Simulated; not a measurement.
## Computed properties of AgI (rocksalt)

All numbers come from a PAW code. Simulation only: non-magnetic, and no claim that this is the phase found in nature.

AgI built on the rocksalt prototype, relaxed with r2SCAN. The symmetry is Fm-3m (No. 225, cubic); conventional cell a = 6.125 Å, 28.72 Å³ an atom. Ag is surrounded by 6 I at 3.06 Å; I is surrounded by 6 Ag at 3.06 Å.

```xyz
2
Lattice="0.0000 3.0626 3.0626 3.0626 0.0000 3.0626 3.0626 3.0626 0.0000" Properties=species:S:1:pos:R:3 pbc="T T T"
Ag    0.0000    0.0000    0.0000
I     3.0626    3.0626    3.0626
```

Relaxed lattice by functional, symmetry kept:
```
functional  k mesh  a (Å)  volume (Å³/atom)
       PBE   6×6×6  6.160             29.22
    r2SCAN   6×6×6  6.125             28.72
    PBEsol   6×6×6  5.987             26.83
       LDA   6×6×6  5.902             25.70
     HSE06   4×4×4  6.172             29.38
```

On this one geometry the levels give:
```tsv
level	k mesh	gap (eV)	kind	edges	least direct gap (eV)	rough cost
LDA	8×8×8	0.46	indirect	L → X	2.07	4 core-seconds
PBE	8×8×8	0.68	indirect	L → X	2.34	6 core-seconds
PBE+SOC	8×8×8	0.44	indirect	L → X	1.98	30 core-seconds
r2SCAN	8×8×8	1.19	indirect	L → X	3.04	12 core-seconds
r2SCANh	6×6×6	1.85	indirect	L → X	3.63	7 core-minutes
HSE06	6×6×6	1.82	indirect	L → X	3.44	5 core-minutes
HSE06+SOC	4×4×4	1.53	indirect	L → X	3.05	8 core-minutes
DDH-PBE0	6×6×6	1.62	indirect	L → X	3.24	6 core-minutes
PBE0	6×6×6	2.49	indirect	L → X	4.09	5 core-minutes
Hartree-Fock	6×6×6	8.56	indirect	L → X	10.15	6 core-minutes
```
PBE, PBE+SOC: smearing of 0.02 eV; the others have fixed occupations.
Wave cutoffs: 420 eV, 500 eV (r2SCAN, r2SCANh).
Costs come from shared machines and give only the order; PBE's includes the band path. The runs had 2 threads of Arm Neoverse N1 (shared host).

The HSE06 gap is indirect, 1.82 eV (L to X), below the direct gap of 3.44 eV at Γ. Spin-orbit coupling changes the PBE gap by -0.24 eV, to 0.44 eV; at Γ the threefold valence level splits into a fourfold and a twofold level 1.14 eV apart, the fourfold one on top.

r2SCAN covers 45 % of the step from PBE to HSE06, while HSE06 needs about 25 times r2SCAN's cost (on a coarser mesh). Among these functionals the gap stays indirect.

r2SCAN (ground state on 6×6×6): The clamped-ion dielectric constant comes out as 6.46 in all directions. Born charges, averaged over directions: Ag +1.62, I -1.62 e. PBE (ground state on 6×6×6): The clamped-ion dielectric constant comes out as 7.54 in all directions. Born charges, averaged over directions: Ag +1.68, I -1.68 e.

Only the levels marked +SOC include spin-orbit coupling.

The meshes of the hybrids are coarse, so their gaps aren't converged to the digits shown.
